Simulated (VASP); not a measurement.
The system is BeBr2.

```
Be Br
1.0
     3.48533    0.00000    0.00000
    -1.74266    3.01838    0.00000
     0.00000    0.00000    6.09968
Be Br
1 2
Direct
  0.00000 0.00000 0.00000
  0.33333 0.66667 0.22399
  0.66667 0.33333 0.77601
```

The cell was built by a generator and needn't be a form met in nature.

Base run:

* Program: VASP 6.6.1
* Functional: PBE
* Potentials or basis: VASP PAW PBE potentials, release 64 (Be, Br)
* Cutoff: 520 eV
* k mesh: 6 × 6 × 4
* Occupations: gaussian, width 0.01 eV
* Spin: no spin polarisation

Its results: band gap on the k mesh 4.27 eV, indirect (least direct gap 4.75 eV); pressure 1.4 GPa; largest force 0.051 eV/Å.

After a change of settings the same cell gave: band gap on the k mesh 5.40 eV, indirect (least direct gap 5.91 eV); pressure 0.0 GPa; largest force 0.201 eV/Å. Which change was it?
A. further incar settings from ALGO = Normal; EDIFF = 1e-06; NBANDS = 15 to ALGO = Fast; EDIFF = 1e-07; NBANDS = 15
B. further incar settings from ALGO = Normal; EDIFF = 1e-06; NBANDS = 15 to ALGO = Fast; EDIFF = 1e-07; NBANDS = 15; dispersion from none to D4
C. functional from PBE to HSE06; k mesh from 6 × 6 × 4 to 6 × 6 × 2

C.

Caveats: some runs use coarse meshes; this functional lacks dispersion, which binds the layers, so the pressure and a relaxed spacing across them are unreliable; the PAW data sets were made with another functional, which shifts forces and pressure a little (some runs).

Wall times with 3 atoms in the input: PBE single point (2 runs), 22 to 26 s each; PBE+D4 single point, 27 s; HSE06 single point, 13 min. They ran on one MPI rank of AMD EPYC 7R43 (Zen 3). Launch command: `mpirun -np 1 vasp_std > vasp.out`. Each time covers all that its run computed. The hosts were shared with other jobs.
